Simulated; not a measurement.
**Sr₄CaCdTe₂O₁₂ — quadrupolar parameters**

The cell is a COD entry, relaxed with r2SCAN at fixed cell and then changed (atom 6 (Ca) replaced by Cd, ions relaxed).

Space group P-1 (No. 2); a = 5.7992, b = 5.8376, c = 8.2175 Å, β = 90.19°.

```csv
site,Wyckoff,site symmetry,x,y,z
Sr1,2i,1,0.5071,0.5373,0.2522
Sr2,2i,1,0.9911,0.0357,0.2520
Ca,1c,-1,0.0000,0.5000,0.0000
Cd,1f,-1,0.5000,0.0000,0.5000
Te7,1d,-1,0.5000,0.0000,0.0000
Te8,1g,-1,0.0000,0.5000,0.5000
O9,2i,1,0.3124,0.7334,0.9565
O10,2i,1,0.1879,0.2323,0.5436
O13,2i,1,0.2353,0.1925,0.9617
O14,2i,1,0.2664,0.6926,0.5388
O17,2i,1,0.4207,0.9768,0.2287
O18,2i,1,0.0755,0.4787,0.2725
```

One atom of each set is listed; the run and its k-mesh use a cell of 20 atoms with edges of 5.80, 5.84, 10.04 Å.

Computed with an electronic-structure code: DFT, r2SCAN, plane waves and PAW, scalar-relativistic, 500 eV cutoff, Γ-centred 5×4×3 k-points, Fermi–Dirac smearing 0.02 eV.

Conventions: |V_zz| ≥ |V_yy| ≥ |V_xx|, η = (V_xx − V_yy)/V_zz, C_Q = eQV_zz/h.

87Sr: I = 9/2, Q = 305.0 mb; ⁴³Ca: I = 7/2, Q = -40.80 mb; O-17: I = 5/2, Q = -25.58 mb. Nuclear quadrupole moments: year-2017 set (Pyykkö).

**Question.** Which values are expected at the nuclei?

**Answer.** 

| site | atoms | first shell | V_zz (10²¹ V/m²) | η | C_Q (MHz) |
| --- | --- | --- | --- | --- | --- |
| Sr1 | 2 | 8 O at 2.53–2.91 Å; also 2 O at 3.32 Å | -4.78 | 0.39 | -35.3 |
| Sr2 | 2 | 8 O at 2.52–2.93 Å; also 2 O at 3.29–3.33 Å | -4.60 | 0.39 | -33.9 |
| Ca | 1 | 6 O at 2.28–2.30 Å | 0.40 | 0.82 | -0.397 |
| Cd | 1 | 6 O at 2.27–2.29 Å | 0.95 | 0.63 | – |
| Te7 | 1 | 6 O at 1.93–1.94 Å | 2.87 | 0.14 | – |
| Te8 | 1 | 6 O at 1.93–1.94 Å | -2.34 | 0.13 | – |
| O9 | 2 | 1 Te at 1.93 Å, 1 Ca at 2.30 Å, 1 Sr at 2.56 Å; also 2 Sr at 2.80–2.91 Å | 10.21 | 0.15 | -6.31 |
| O10 | 2 | 1 Te at 1.94 Å, 1 Cd at 2.29 Å, 1 Sr at 2.52 Å; also 2 Sr at 2.78–2.89 Å | 11.66 | 0.05 | -7.21 |
| O13 | 2 | 1 Te at 1.93 Å, 1 Ca at 2.28 Å; also 3 Sr at 2.56–2.93 Å | 10.10 | 0.15 | -6.25 |
| O14 | 2 | 1 Te at 1.94 Å, 1 Cd at 2.27 Å, 1 Sr at 2.54 Å; also 2 Sr at 2.78–2.89 Å | 11.72 | 0.05 | -7.25 |
| O17 | 2 | 1 Te at 1.94 Å, 1 Cd at 2.28 Å, 1 Sr at 2.52 Å; also 3 Sr at 2.62–3.33 Å | 11.69 | 0.04 | -7.23 |
| O18 | 2 | 1 Te at 1.93 Å, 1 Ca at 2.28 Å, 1 Sr at 2.53 Å; also 3 Sr at 2.64–3.32 Å | 10.34 | 0.07 | -6.39 |

At O9, O10, O14, O17 and O18 V_zz points along its shortest bond, to Te (within 5°) in each case. At O13 V_zz points along the shorter of its two bonds, to Te (within 2°).

Cd, Te have no stable isotope with a ground-state quadrupole moment in the table, so no C_Q is given.

Without spin–orbit coupling the gradients at and beside Te can be off by some per cent, at some sites by more.

Time and hardware: the run behind this (20 atoms in its input) took 2.1 min of wall time on 4 threads of Arm Neoverse V2. Command: `dft run input.yaml --threads 4 --pin off --max-ram 8192MiB --backend cpu --events-out ev --progress --plain --runs-dir out`. The host was shared, so the time is rough. The program was a development build.
